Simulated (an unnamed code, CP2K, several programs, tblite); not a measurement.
Energy against volume for Cd2SeS as one 4-atom ordering (P4/mmm) on the rocksalt lattice, at fixed shape and fractional coordinates, computed by several methods (PBE and r2SCAN, where shown, with plane waves in the unnamed code); the cell shown is that of r2SCAN. With free coordinates or axes held, a curve is too stiff, and on another method's shape its minimum isn't the method's own volume. It is tetragonal, P4/mmm (No. 123); a = 3.944 Å, c = 5.568 Å in the conventional setting, 21.65 Å³ an atom. Around S lie 6 Cd at 2.78–2.79 Å; around Cd lie 2 S at 2.78 Å and 4 Se at 2.79 Å; around Se lie 6 Cd at 2.78–2.79 Å; around Cd lie 2 Se at 2.78 Å and 4 S at 2.79 Å. Note: simulated data, non-magnetic, for a generated structure that need not be the stable one. Energies count from each curve's lowest point; fits are third-order Birch-Murnaghan.

```xyz
4
Lattice="3.9439 0.0000 0.0000 0.0000 3.9439 0.0000 0.0000 0.0000 5.5677" Properties=species:S:1:pos:R:3 pbc="T T T"
S     0.0000    0.0000    0.0000
Cd    0.0000    0.0000    2.7839
Se    1.9720    1.9720    2.7839
Cd    1.9720    1.9720    0.0000
```

Question: r2SCAN, on the shape of its own relaxed cell, gives
```csv
V (Å³/atom),E (meV/atom)
20.352,20.64
21.001,4.86
21.651,0.00
22.300,4.35
22.950,16.48
```
What equilibrium volume and bulk modulus follow?

Answer: V₀ = 21.65 Å³ an atom and B₀ = 76 GPa.

Question: PBE/SZV (CP2K), on the shape of the cell shown, gives
```tsv
V (Å³/atom)	E (meV/atom)
19.053	187.75
20.352	67.15
21.651	10.72
22.950	0.00
24.249	20.91
```
What equilibrium volume and bulk modulus follow?

Answer: V₀ = 22.68 Å³ an atom and B₀ = 73 GPa.

light PBE (260 eV and a coarse mesh), on the shape of the cell shown:

| V (Å³/atom) | E (meV/atom) |
| --- | --- |
| 19.919 | 103.47 |
| 20.785 | 44.89 |
| 21.651 | 17.40 |
| 22.517 | 0.00 |
| 23.383 | 23.92 |
| 24.249 | 4.81 |

The points scatter about the fit by more than 0.3 meV an atom, since at so low a cutoff the number of plane waves jumps with the volume, so no fit is quoted.

GFN2-xTB (tblite), on the shape of the cell shown, as a cluster of 72 atoms at the zone centre:

| V (Å³/atom) | E (meV/atom) |
| --- | --- |
| 19.053 | 143.05 |
| 20.352 | 64.36 |
| 21.651 | 19.38 |
| 22.950 | 0.00 |
| 24.249 | 0.45 |

V₀ = 23.55 Å³ an atom and B₀ = 39 GPa.

GFN1-xTB (tblite), on the shape of the cell shown, as a cluster of 72 atoms at the zone centre:
```
V (Å³/atom)  E (meV/atom)
     19.053        145.69
     20.352         53.10
     21.651          8.66
     22.950          0.00
     24.249         17.97
```
V₀ = 22.67 Å³ an atom and B₀ = 61 GPa.

Wall times, where recorded: PBE single point in the unnamed code (6 runs, 4 atoms), 0.82 to 1.1 s each on 2 threads; r2SCAN single point in the unnamed code (5 runs, 4 atoms), 6.2 to 7.4 s each on 2 threads. They ran on Arm Neoverse V1. Each time covers all that its run computed. The hosts were shared, and the unnamed code was a development build.
